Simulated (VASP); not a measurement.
## GaAs in VASP 6.6.1, single-point calculation

INCAR

```
ENCUT = 520
ISIF = 2
SIGMA = 0.02
LASPH = .TRUE.
LWAVE = .FALSE.
NELM = 120
ISYM = 0
NBANDS = 16
ISMEAR = -1
PREC = Accurate
IBRION = -1
METAGGA = MS2
LREAL = .FALSE.
EDIFF = 1E-7
LCHARG = .FALSE.
NSW = 0
```

KPOINTS

```
KPOINTS created by Atomic Simulation Environment
0
Gamma
4 4 4
0 0 0
```

POSCAR

```
Ga As
 1.0000000000000000
     0.0407578471000000    2.8313466658999999    2.8313466658999999
     2.8313466658999999    0.0407578471000000    2.8313466658999999
     2.8313466658999999    2.8313466658999999    0.0407578471000000
 Ga  As
   1   1
Cartesian
  0.0055623797537126  0.0055623797537126  0.0055623797537126
  1.4203004149712875  1.4203004149712875  1.4203004149712872
```

The recommended PBE PAW datasets give the neutral cell 18 valence electrons.

Command

```
mpirun -np 1 vasp_std
```

Q: Predict the outcome of this run.

A: It converged. Results: gap between bands v and c on the k mesh 1.01 eV; least direct gap on the k mesh 1.01 eV; pressure 1.6 GPa; largest force 0.02 eV/Å. Band v is the last that the valence electrons fill when counted band by band, and c is the next.

OSZICAR

```
N       E                     dE             d eps       ncg     rms          rms(c)
DAV:   1     0.640821843194E+02    0.64082E+02   -0.81293E+03  1200   0.140E+03
DAV:   2    -0.139316489191E+02   -0.78014E+02   -0.74166E+02  1360   0.280E+02
DAV:   3    -0.189917867825E+02   -0.50601E+01   -0.50465E+01  1424   0.569E+01
DAV:   4    -0.190535956793E+02   -0.61809E-01   -0.61801E-01  1432   0.714E+00
DAV:   5    -0.190543055464E+02   -0.70987E-03   -0.70986E-03  1448   0.727E-01    0.396E+00
DAV:   6    -0.105178922673E+02    0.85364E+01   -0.47968E+00  1376   0.384E+01    0.166E+00
DAV:   7    -0.104918752219E+02    0.26017E-01   -0.26540E-01  1496   0.742E+00    0.124E+00
DAV:   8    -0.105409487300E+02   -0.49074E-01   -0.13112E-01  1216   0.434E+00    0.372E-01
DAV:   9    -0.105440504736E+02   -0.31017E-02   -0.21533E-02  1552   0.208E+00    0.127E-01
DAV:  10    -0.105449214957E+02   -0.87102E-03   -0.29011E-03  1344   0.632E-01    0.501E-02
DAV:  11    -0.105445079819E+02    0.41351E-03   -0.35997E-04  1568   0.377E-01    0.174E-02
DAV:  12    -0.105444810767E+02    0.26905E-04   -0.48490E-05  1344   0.690E-02    0.140E-02
DAV:  13    -0.105443692692E+02    0.11181E-03   -0.44003E-06  1576   0.364E-02    0.334E-03
DAV:  14    -0.105443770329E+02   -0.77637E-05   -0.62773E-07  1344   0.129E-02    0.874E-04
DAV:  15    -0.105443810481E+02   -0.40152E-05   -0.57645E-08  1152   0.267E-03    0.294E-04
DAV:  16    -0.105443804764E+02    0.57167E-06   -0.17613E-08   928   0.242E-03    0.160E-04
DAV:  17    -0.105443801319E+02    0.34444E-06   -0.55359E-09   920   0.968E-04    0.655E-05
DAV:  18    -0.105443804402E+02   -0.30829E-06   -0.14458E-09   672   0.578E-04    0.110E-05
DAV:  19    -0.105443802150E+02    0.22528E-06   -0.43843E-10   576   0.254E-04    0.101E-05
DAV:  20    -0.105443801932E+02    0.21773E-07   -0.15629E-10   576   0.194E-04
   1 F= -.10544380E+02 E0= -.10544380E+02  d E =-.150002E-11
```

Standard output (part)

```
POSCAR found type information on POSCAR GaAs
 POSCAR found :  2 types and       2 ions
 LDA part: xc-table for (None), standard interpolation
 POSCAR, INCAR and KPOINTS ok, starting setup
 WAVECAR not read
 entering main loop
```

On sound settings PBE gives a gap of 0.58 eV on its mesh and a pressure of 4.8 GPa for the intended cell.

Time and hardware: the VASP run behind this (2 atoms in its input) needed 66 s (wall time) on one MPI rank of Intel Xeon 6975P-C. The host was shared with other jobs, which can slow a run.
